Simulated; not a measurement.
Transverse optical modes at Γ of 6 zincblende compounds, by perturbation theory with PBEsol on its own cells; one is withheld. The program warns that the k mesh doesn't settle the force constants of GaN, BAs, GaP, GaAs, AlAs.

No spin polarisation and no zero-point or thermal motion.

```tsv
solid	bond d (Å)	reduced mass μ (u)	ω_TO (cm⁻¹)
AlN	1.896	9.22	648.5
BAs	2.064	9.45	690.9
GaP	2.355	21.45	357.4
GaAs	2.450	36.11	263.4
AlAs	2.457	19.84	353.2
```

Task: Take the mass out: what force constant k = μω² does each have (√(eV/(u Å²)) is 521.47 cm⁻¹)?

Result: AlN 9.22 × (648.5/521.47)² = 14.259; BAs 9.45 × (690.9/521.47)² = 16.588; GaP 21.45 × (357.4/521.47)² = 10.076; GaAs 36.11 × (263.4/521.47)² = 9.213; AlAs 19.84 × (353.2/521.47)² = 9.102 eV/Å².

Task: Fit a power law k ∝ d^a.

Result: With x = ln d and y = ln k: n = 5, Σx = 4.017, Σy = 12.205, Σx² = 3.281, Σxy = 9.692; a = -2.13, b = 4.152.

Task: Predict ω_TO of GaN (d = 1.948 Å, μ = 11.66 u).

Result: k = exp(-2.130 × 0.667 + 4.152) = 15.353 eV/Å², so ω = 521.47 × √(15.353/11.66) = 598 cm⁻¹; the run gives 537 cm⁻¹. The miss, -10 %, is within the scatter of the fitted rows (largest residual 11 %).

Timing: 30 timed runs behind this took 0.28 to 14 s of wall time each (median 4.2 s), on 4 to 8 threads of various Arm Neoverse and Intel Xeon processors. Of these: PBE band structure (6 runs, 2 atoms), 0.28 to 1.6 s each; PBEsol phonon run (6 runs), 2 to 14 s each. Each time covers all that its run computed. The hosts were shared with other jobs. The program was a development build.
